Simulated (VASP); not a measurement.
Runs of VASP 6.6.1 on TiAs. The structure is cubic, space group F-43m (No. 216). Conventional cell: a = 5.763 Å, b = 5.763 Å, c = 5.763 Å, α = 90.00°, β = 90.00°, γ = 90.00°. Ti (site symmetry -43m) is surrounded by 4 As at 2.50 Å. As (site symmetry -43m) is surrounded by 4 Ti at 2.50 Å. The cell was built by a generator and needn't be a form met in nature.

```csv
task,level,cell,k mesh,cutoff (eV),smearing,grid for exact exchange (PRECFOCK),exchange at q = 0,mesh quality,gap on the mesh (eV),pressure (GPa),relaxed volume (Å³/atom)
relaxation of cell and atoms,r2SCAN,relaxed,8 × 8 × 8,600,gaussian 0.05 eV,-,-,not flagged,none,0.0,23.67
relaxation of cell and atoms,SCAN,relaxed,8 × 8 × 8,600,gaussian 0.05 eV,-,-,not flagged,none,0.0,(b)
relaxation of cell and atoms,r2SCAN+D3(BJ),relaxed,8 × 8 × 8,600,gaussian 0.05 eV,-,-,not flagged,none,0.0,(a)
single point,PBE,as given,8 × 8 × 8,520,fermi-dirac 0.05 eV,-,-,not flagged,none,0.2,-
relaxation of cell and atoms,TPSSh,relaxed,4 × 4 × 4,600,gaussian 0.05 eV,Fast,truncated,coarse,none,0.0,23.53
```

Alike in all rows: potentials or basis VASP PAW PBE potentials, release 64 (Ti_sv, As); no spin polarisation.

Task: Fill in the values left out.

Result: (a) 23.29; (b) 23.55.

Caveats: some runs use coarse meshes; the PAW data sets were made with another functional, which shifts forces and pressure a little (some runs); pairwise dispersion overbinds metals, which lowers pressure and volume (some runs).

A k mesh can miss the band edges, and the runs leave out spin-orbit coupling on As.

A gap of «none» marks a metal or a gap under the smearing width.

Not every run made on this cell is shown here.

Wall-clock times with 2 atoms in the input: PBE single point, 34 s; r2SCAN cell relaxation, 3.1 min; r2SCAN+D3(BJ) cell relaxation, 3.2 min; SCAN cell relaxation, 4 min; TPSSh cell relaxation, 8.5 min. They ran on one MPI rank of AMD EPYC 7R43 (Zen 3) or Intel Xeon 6975P-C (Granite Rapids). Launch command: `mpirun -np 1 vasp_std > vasp.out`. The times give a sense of scale, and aren't a controlled comparison. The hosts were shared, so the times are rough.
